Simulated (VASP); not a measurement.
# InP: GW0, energies updated in G on PBE, bands on a path

InP, F-43m (no. 216), 2 atoms in the cell. PBE, GW bands on a path; PAW potentials In_d_GW, P_GW (PBE set).

GW scheme: evGW0; Iterations: 3; Orbital cutoff (eV): 350; Response cutoff (eV): 160; Empty bands, in units of the plane waves under the response cutoff: 1; Frequency points: 96.

## Input

INCAR.step1:
```
PREC = Accurate
ENCUT = 350
ISMEAR = 0
SIGMA = 0.05
LASPH = T
LREAL = F
GGA = PE
ALGO = Normal
EDIFF = 1E-8
NELM = 150
LWAVE = T
LCHARG = F
KPAR = 4
```

INCAR.step2, as INCAR.step1 but for:
```
- ALGO = Normal
- NELM = 150
+ ALGO = Exact
+ NELM = 1
+ ISTART = 1
+ NBANDS = 240
+ LOPTICS = T
```

INCAR.step3:
```
PREC = Accurate
ENCUT = 350
ISMEAR = 0
SIGMA = 0.05
LASPH = T
LREAL = F
GGA = PE
ALGO = EVGW0
NBANDS = 240
NBANDSGW = 17
ENCUTGW = 160
NOMEGA = 96
PRECFOCK = Fast
ISTART = 1
LWAVE = F
LCHARG = F
NELMGW = 3
OMEGAMAX = 20
KPAR = 4
```

KPOINTS:
```
k-points
0
Gamma
  4 4 4
```

KPOINTS_OPT:
```
path GXWKGLUWLK,UX
12
line-mode
reciprocal
 0.0000000000  0.0000000000  0.0000000000  G
 0.5000000000  0.0000000000  0.5000000000  X

 0.5000000000  0.0000000000  0.5000000000  X
 0.5000000000  0.2500000000  0.7500000000  W

 0.5000000000  0.2500000000  0.7500000000  W
 0.3750000000  0.3750000000  0.7500000000  K

 0.3750000000  0.3750000000  0.7500000000  K
 0.0000000000  0.0000000000  0.0000000000  G

 0.0000000000  0.0000000000  0.0000000000  G
 0.5000000000  0.5000000000  0.5000000000  L

 0.5000000000  0.5000000000  0.5000000000  L
 0.6250000000  0.2500000000  0.6250000000  U

 0.6250000000  0.2500000000  0.6250000000  U
 0.5000000000  0.2500000000  0.7500000000  W

 0.5000000000  0.2500000000  0.7500000000  W
 0.5000000000  0.5000000000  0.5000000000  L

 0.5000000000  0.5000000000  0.5000000000  L
 0.3750000000  0.3750000000  0.7500000000  K

 0.6250000000  0.2500000000  0.6250000000  U
 0.5000000000  0.0000000000  0.5000000000  X
```

POSCAR:
```
InP
1.0
    0.0000000000      2.9305000000      2.9305000000
    2.9305000000      0.0000000000      2.9305000000
    2.9305000000      2.9305000000      0.0000000000
In P
1 1
Direct
    0.0000000000      0.0000000000      0.0000000000
    0.7500000000      0.7500000000      0.7500000000
```

Commands (each step's output is kept before the next begins):
```
cat potpaw_PBE.64/In_d_GW/POTCAR potpaw_PBE.64/P_GW/POTCAR > POTCAR
cp INCAR.step1 INCAR
mpirun -np 4 vasp_std > vasp.out
rm KPOINTS_OPT
cp INCAR.step2 INCAR
mpirun -np 4 vasp_std > vasp.out
cp INCAR.step3 INCAR
mpirun -np 4 vasp_std > vasp.out
```

## Result

- Quasiparticle gap on the path (eV): 1.34
- Starting gap on the path (eV): 0.69
- Direct quasiparticle gap on the path (eV): 1.34
- Direct starting gap on the path (eV): 0.69
- Correction of the gap between the band edges on the mesh (eV): 0.64
- Shift of the valence top (eV): -0.68
- Shift of the conduction bottom (eV): -0.03

Band edges at the points of the path that lie on the mesh, from the valence top (eV):

| point | highest filled, start | highest filled, quasiparticle | lowest empty, start | lowest empty, quasiparticle |
|---|---|---|---|---|
| G | 0.00 | 0.00 | 0.69 | 1.33 |
| X | -2.33 | -2.46 | 1.74 | 2.18 |
| W | -2.93 | -3.06 | 4.28 | 4.82 |
| L | -0.98 | -1.04 | 1.48 | 2.11 |

The bands on the path are those of PBE moved by quasiparticle shifts. At path points that lie on the mesh the shifts are the computed ones, and between them they are interpolated.

Limits: spin-orbit coupling is left out, which changes the gap somewhat with In.

VASP 6.6.1 took 327 s on 4 cores (Intel Xeon Platinum 8488C (Sapphire Rapids)), a shared host.
